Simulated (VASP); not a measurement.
# ZrH (Cccm) in VASP: relaxation of cell and atoms with PBE

Aim: the relaxation of cell and atoms of ZrH with PBE.

All numbers are computed with VASP 6.6.1; they aren't measurements. Logs are shortened: lines on timing, memory, paths and dates and some standing lists are left out, and cuts for length are marked.

## Step 1: The crystal as given

The structure is orthorhombic, space group Cccm (No. 66). Conventional cell: a = 4.390 Å, b = 4.450 Å, c = 4.790 Å, α = 90.00°, β = 90.00°, γ = 90.00°. Around Zr (site symmetry 2/m) lie 4 H at 1.97 Å. Around H (site symmetry 222) lie 4 Zr at 1.97 Å.

The cell was built by a generator and needn't be a form met in nature.

## Step 2: Relaxation of cell and atoms, PBE

INCAR reads:

```
SYSTEM = ZrH
PREC = Normal
ENCUT = 520
EDIFF = 1E-4
ISMEAR = 0
SIGMA = 0.15
LREAL = .FALSE.
LASPH = .TRUE.
NELM = 60
ALGO = Fast
ISIF = 3
LWAVE = .FALSE.
LCHARG = .FALSE.
GGA = PE
IBRION = 2
NSW = 24
EDIFFG = -0.08
```

KPOINTS reads:

```
Automatic mesh
0
G
  7 7 4
  0 0 0
```

POSCAR reads:

```
ZrH
1.0
    2.1950000000     -2.2250000000      0.0000000000
    2.1950000000      2.2250000000      0.0000000000
    0.0000000000      0.0000000000      4.7900000000
Zr H
2 2
Direct
    0.5000000000      0.0000000000      0.0000000000
    0.0000000000      0.5000000000      0.5000000000
    0.0000000000      0.0000000000      0.2500000000
    0.0000000000      0.0000000000      0.7500000000
```

Potentials or basis: VASP PAW PBE potentials, release 64 (Zr_sv, H).

Run with:

```
$ cat potpaw_PBE.64/Zr_sv/POTCAR potpaw_PBE.64/H/POTCAR > POTCAR
$ mpirun -np 1 vasp_std > vasp.out
```

OUTCAR:

```text
SYSTEM = ZrH
   PREC = Normal
   ENCUT = 520
   EDIFF = 1E-4
   ISMEAR = 0
   LREAL = .FALSE.
   LASPH = .TRUE.
   NELM = 60
   ISIF = 3
   GGA = PE
   IBRION = 2
   NSW = 24
   EDIFFG = -0.08

 ion  position               nearest neighbor table
   1  0.500  0.000  0.000-   3 1.97   4 1.97   3 1.97   4 1.97   2 3.25   2 3.25   2 3.25   2 3.25
                             2 3.27   2 3.27   2 3.27   2 3.27
   2  0.000  0.500  0.500-   3 1.97   4 1.97   3 1.97   4 1.97   1 3.25   1 3.25   1 3.25   1 3.25
                             1 3.27   1 3.27   1 3.27   1 3.27
   3  0.000  0.000  0.250-   1 1.97   2 1.97   2 1.97   1 1.97
   4  0.000  0.000  0.750-   1 1.97   2 1.97   2 1.97   1 1.97

  LATTYP: Found a base centered orthorhombic cell.
 ALAT       =     4.3900000000
 B/A-ratio  =     1.0136674260
 C/A-ratio  =     1.0911161731

  Lattice vectors:

 A1 = (   2.1950000000,  -2.2250000000,   0.0000000000)
 A2 = (   2.1950000000,   2.2250000000,   0.0000000000)
 A3 = (   0.0000000000,   0.0000000000,   4.7900000000)

Analysis of symmetry for initial positions (statically):
=====================================================================
 Subroutine PRICEL returns:
 Original cell was already a primitive cell.

 Routine SETGRP: Setting up the symmetry group for a
 base centered orthorhombic supercell.

 Subroutine GETGRP returns: Found  8 space group operations
 (whereof  4 operations were pure point group operations)
 out of a pool of  8 trial point group operations.

The static configuration has the point symmetry C_2h.
 The point group associated with its full space group is D_2h.

Analysis of symmetry for dynamics (positions and initial velocities):
=====================================================================
 Subroutine PRICEL returns:
 Original cell was already a primitive cell.

 Routine SETGRP: Setting up the symmetry group for a
 base centered orthorhombic supercell.

 Subroutine GETGRP returns: Found  8 space group operations
 (whereof  4 operations were pure point group operations)
 out of a pool of  8 trial point group operations.

The dynamic configuration has the point symmetry C_2h.
 The point group associated with its full space group is D_2h.

 Subroutine INISYM returns: Found  8 space group operations
 (whereof  4 operations are pure point group operations),
 and found     1 'primitive' translations

----------------------------------------------------------------------------------------

                                     Primitive cell

  volume of cell :      46.7875

  direct lattice vectors                    reciprocal lattice vectors
     2.195000000 -2.225000000  0.000000000     0.227790433 -0.224719101  0.000000000
     2.195000000  2.225000000  0.000000000     0.227790433  0.224719101  0.000000000
     0.000000000  0.000000000  4.790000000     0.000000000  0.000000000  0.208768267

  length of vectors
     3.125483963  3.125483963  4.790000000     0.319979930  0.319979930  0.208768267

  position of ions in fractional coordinates (direct lattice)
     0.500000000  0.000000000  0.000000000
     0.000000000  0.500000000  0.500000000
     0.000000000  0.000000000  0.250000000
     0.000000000  0.000000000  0.750000000

  ion indices of the primitive-cell ions
   primitive index   ion index
                 1           1
                 2           2
                 3           3
                 4           4

----------------------------------------------------------------------------------------

 KPOINTS: Automatic mesh

Automatic generation of k-mesh.
 Grid dimensions read from file:
 generate k-points for:    7    7    4

 Generating k-lattice:

  Cartesian coordinates                     Fractional coordinates (reciprocal lattice)
     0.032541490 -0.032102729  0.000000000     0.142857143  0.000000000  0.000000000
     0.032541490  0.032102729  0.000000000     0.000000000  0.142857143  0.000000000
     0.000000000  0.000000000  0.052192067     0.000000000  0.000000000  0.250000000

  Length of vectors
     0.045711419  0.045711419  0.052192067

  Shift w.r.t. Gamma in fractional coordinates (k-lattice)
     0.000000000  0.000000000  0.000000000

 Subroutine IBZKPT returns following result:
 ===========================================

 Found     48 irreducible k-points:

 Following reciprocal coordinates:
            Coordinates               Weight
  0.000000  0.000000  0.000000      1.000000
  0.142857 -0.000000  0.000000      4.000000
  0.285714 -0.000000  0.000000      4.000000
  0.428571  0.000000  0.000000      4.000000
  0.142857  0.142857  0.000000      2.000000
  0.285714  0.142857  0.000000      4.000000
[... 16 lines left out ...]
  0.428571  0.142857  0.250000      8.000000
 -0.428571  0.142857  0.250000      8.000000
 [... further k-points ...]
   k-points           NKPTS =     48   k-points in BZ     NKDIM =     48   number of bands    NBANDS=     17
   number of dos      NEDOS =    301   number of ions     NIONS =      4
   total plane-waves  NPLWV =   9072
   dimension x,y,z NGX =    18 NGY =   18 NGZ =   28
   dimension x,y,z NGXF=    36 NGYF=   36 NGZF=   56
   ions per type =               2   2
   NGX,Y,Z   is equivalent  to a cutoff of   9.57,  9.57,  9.72 a.u.
   NGXF,Y,Z  is equivalent  to a cutoff of  19.15, 19.15, 19.44 a.u.
 SYSTEM =  ZrH
   PREC   = normal    normal or accurate (medium, high low for compatibility)
   ISTART =      0    job   : 0-new  1-cont  2-samecut
   ICHARG =      2    charge: 1-file 2-atom 10-const
   ISPIN  =      1    spin polarized calculation?
   LNONCOLLINEAR =      F non collinear calculations
   LSORBIT =      F    spin-orbit coupling
   LASPH  =      T    aspherical Exc in radial PAW
   ENCUT  =  520.0 eV  38.22 Ry    6.18 a.u.   5.81  5.81  8.91*2*pi/ulx,y,z
   NELM   =     60;   NELMIN=  2; NELMDL= -5     # of ELM steps
   EDIFF  = 0.1E-03   stopping-criterion for ELM
   LREAL  =      F    real-space projection
   EDIFFG = -.8E-01   stopping-criterion for IOM
   NSW    =     24    number of steps for IOM
   IBRION =      2    ionic relax: 0-MD 1-quasi-New 2-CG
   NFREE  =      1    steps in history (QN), initial steepest desc. (CG)
   ISIF   =      3    stress and relaxation
   ISYM   =      2    0-nonsym 1-usesym 2-fastsym
   POTIM  = 0.5000    time-step for ionic-motion
   TEBEG  =    0.0;   TEEND  =   0.0 temperature during run
   PSTRESS=    0.0 pullay stress
   NELECT =      26.0000    total number of electrons
   NUPDOWN=      -1.0000    fix difference up-down
   EMIN   =  10.00;   EMAX   =-10.00  energy-range for DOS
   EFERMI =   0.00;   METHOD = LEGACY
   ISMEAR =     0;   SIGMA  =   0.15  broadening in eV -4-tet -1-fermi 0-gaus
   EFERMI_NEDOS =   21; number of points for ismear=-14 and -15
   IALGO  =     68    algorithm
   IMIX   =      4    mixing-type and parameters
     AMIX     =   0.40;   BMIX     =  1.00
     AMIX_MAG =   1.60;   BMIX_MAG =  1.00
  volume/ion in A,a.u.               =      11.70        78.93
  Fermi-wavevector in a.u.,A,eV,Ry     =   1.345930  2.543440 24.647343  1.811529
  Thomas-Fermi vector in A             =   2.473803
   LORBIT       =      0    0 simple, 1 ext, 2 COOP (PROOUT), +10 PAW based schemes
   GGA     = PE    functional components
   LHFCALC =     F    Hartree Fock is set to
   AEXX    =    0.0000 exact exchange contribution
   IVDW    =     0    specifies the selected vdW correction
   LEPSILON=     F    determine dielectric tensor
   LRPA    =     F    only Hartree local field effects (RPA)
 conjugate gradient relaxation of ions
 non-spin polarized calculation
 RMM-DIIS sequential band-by-band and
 Gauss-broadening in eV      SIGMA  =   0.15
  energy-cutoff  :      520.00
  volume of cell :       46.79
 maximum number of plane-waves:      1276
   NGX = 11   NGY = 11   NGZ = 17

--------------------------------------- Ionic step        1  -------------------------------------------

 number of electron      26.0000006 magnetization

 Free energy of the ion-electron system (eV)
  ---------------------------------------------------
  ext. energy  EPLUGINS =         0.00000000
  ---------------------------------------------------
  free energy    TOTEN  =       -25.26070020 eV

  energy without entropy =      -25.23401763  energy(sigma->0) =      -25.24735891

------------------------ aborting loop because EDIFF is reached ----------------------------------------

  FORCE on cell =-STRESS in cart. coord.  units (eV):
  Direction    XX          YY          ZZ          XY          YZ          ZX
  --------------------------------------------------------------------------------------
  -------------------------------------------------------------------------------------
  Total        4.3657039      4.4660713      5.3600247      0.0000000      0.0000000      0.0000000
  in kB      149.4978024    152.9347535    183.5470154      0.0000000      0.0000000      0.0000000
  external PRESSURE =     161.9931904 kB  Pullay stress =       0.0000000 kB
[... 61 lines left out ...]
  energy  without entropy=      -25.4485269132  energy(sigma->0) =      -25.46370777

--------------------------------------- Ionic step        3  -------------------------------------------

 number of electron      25.9999983 magnetization

 Free energy of the ion-electron system (eV)
  ---------------------------------------------------
  ext. energy  EPLUGINS =         0.00000000
  ---------------------------------------------------
  free energy    TOTEN  =       -25.52801115 eV

  energy without entropy =      -25.49777333  energy(sigma->0) =      -25.51289224

 E-fermi :   8.0937     XC(G=0): -10.9936

 val. band max:        8.0901615887   @ k =   0.1429  -0.0000   0.5000
 cond. band min:       8.0965888316   @ k =  -0.2857   0.1429   0.5000
 fundamental gap:      0.0064272429
 Fermi energy:         8.0936577412

 k-point     1 :       0.0000    0.0000    0.0000
  band No.  band energies     occupation
      1     -40.8064      2.00000
      2     -40.7070      2.00000
      3     -19.1569      2.00000
      4     -18.6732      2.00000
      5     -18.6602      2.00000
      6     -18.4893      2.00000
[... 9 lines left out ...]
     16      10.3202      0.00000
     17      11.5340      0.00000
[... 443 lines left out ...]
      1     -40.7160      2.00000
      2     -40.7001      2.00000
      3     -19.1992      2.00000
      4     -19.0092      2.00000
      5     -18.7404      2.00000
      6     -18.6592      2.00000
[... 9 lines left out ...]
     16       9.6709      0.00000
     17      11.5335      0.00000

 [... further k-points ...]
[... 5 lines left out ...]
  --------------------------------------------------------------------------------------
  -------------------------------------------------------------------------------------
  Total       -0.1060067     -0.1063208      0.1093349     -0.0000000      0.0000000      0.0000000
  in kB       -3.2360261     -3.2456166      3.3376260     -0.0000000      0.0000000      0.0000000
  external PRESSURE =      -1.0480056 kB  Pullay stress =       0.0000000 kB
[... 19 lines left out ...]
  FREE ENERGIE OF THE ION-ELECTRON SYSTEM (eV)
  ---------------------------------------------------
  free  energy   TOTEN  =       -25.5280111502 eV

  energy  without entropy=      -25.4977733255  energy(sigma->0) =      -25.51289224

 reached required accuracy - stopping structural energy minimisation
```

Run time: 44 s. Hardware: 1 thread of Intel Xeon Platinum 8375C at 2.90GHz (Ice Lake), shared host; peak memory 0.15 GiB.

What came out:

- Free energy: -25.5280 eV
- Relaxed volume: 13.12 Å³/atom
- Relaxed cell: a = 3.239 Å, b = 3.239 Å, c = 5.002 Å, α = 90.00°, β = 90.00°, γ = 90.82°
- Space group after relaxing (to 0.05 Å): Cccm (No. 66)
- Energy gained by relaxing: 66.8 meV/atom
- Ionic steps: 3
- Pressure after relaxing: -0.1 GPa
- Band gap on the k mesh: none (metal or under the smearing width)

Stress tensor (GPa, compression positive):
```
-0.32  0.00  0.00
 0.00 -0.32  0.00
 0.00  0.00  0.33
```

The path:
| step | energy change (eV) | largest force (eV/Å) | pressure (GPa) | volume (Å³) |
| --- | --- | --- | --- | --- |
| 1 | 0.0000 | 0.0000 | 16.20 | 46.79 |
| 2 | -0.2182 | 0.0000 | -5.20 | 55.26 |
| 3 | -0.2673 | 0.0000 | -0.10 | 52.48 |

Final structure:
```yaml
crystal:
  lattice:
    - [2.27410, -2.30703, 0.00000]
    - [2.27410, 2.30703, 0.00000]
    - [0.00000, 0.00000, 5.00194]
  atoms:
    - { symbol: Zr, position: [0.50000, 0.00000, 0.00000] }
    - { symbol: Zr, position: [0.00000, 0.50000, 0.50000] }
    - { symbol: H, position: [0.00000, 0.00000, 0.25000] }
    - { symbol: H, position: [0.00000, 0.00000, 0.75000] }
```

Levels at points of the mesh, in eV from the Fermi level:
| k point | band 10 | band 11 | band 12 | band 13 | band 14 | band 15 | band 16 | band 17 |
| --- | --- | --- | --- | --- | --- | --- | --- | --- |
| (0.00, 0.00, 0.00) | -3.55 | -2.91 | -2.79 | 0.06 | 0.74 | 0.84 | 2.23 | 3.44 |
| (0.00, 0.00, 0.50) | -6.66 | -1.68 | -1.68 | 0.04 | 0.04 | 1.88 | 1.88 | 2.43 |

Caveat: the relaxation stopped at a loose force limit of 0.08 eV/Å, so its end isn't a converged minimum.
